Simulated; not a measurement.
# Structures of Cd2Sn: which is lowest?

Plane-wave DFT with scalar-relativistic PAW potentials, cutoff 420 eV, Γ-centred meshes chosen by cell and gap, Gaussian smearing with energies taken to zero width. Every cell was relaxed (cell and atoms) in a run of its own, within the symmetry of its start. Functional: PBE.

Relaxed structures (starts from databases or built by putting these elements on another compound's sites):
A. Cmmm, 6 atoms in the computed cell, a = 5.101 Å, b = 8.877 Å, c = 3.377 Å; sites (symmetry × multiplicity) Cd m2m × 4, Sn mmm × 2; start: built
B. P4/mmm, 3 atoms in the computed cell, a = 4.439 Å, c = 4.267 Å; sites (symmetry × multiplicity) Cd mmm. × 2, Sn 4/mmm × 1; start: built
C. R-3m, 3 atoms in the computed cell, a = 3.337 Å, c = 23.331 Å; sites (symmetry × multiplicity) Cd 3m × 6, Sn -3m × 3; start: built
D. P4/nmm, 6 atoms in the computed cell, a = 4.614 Å, c = 7.279 Å; sites (symmetry × multiplicity) Cd -4m2 × 2 + 4mm × 2, Sn 4mm × 2; start: built

Question: Rank them by energy. Could pressure change the order?

Answer:
| structure | group | E − E(lowest) (meV/atom) | V (Å³/atom) | gap on mesh (eV) |
| --- | --- | --- | --- | --- |
| C | R-3m | 0.0 | 25.00 | 0.00 |
| D | P4/nmm | 7.0 | 25.83 | 0.00 |
| A | Cmmm | 24.0 | 25.49 | 0.00 |
| B | P4/mmm | 60 | 28.03 | 0.00 |

C is lowest, 7 meV/atom under D. The lowest is also the densest of these, so pressure wouldn't bring one of the others in at first order. Other structures may lie lower than all of these, and vibrations aren't counted.

Run times: 4 timed runs behind this (PBE cell relaxation; inputs of 3 to 6 atoms) took 69 s to 10 min of wall time each, on one thread of Arm Neoverse V1 (where recorded). Some hosts were shared, so the times are rough. The program was a development build.
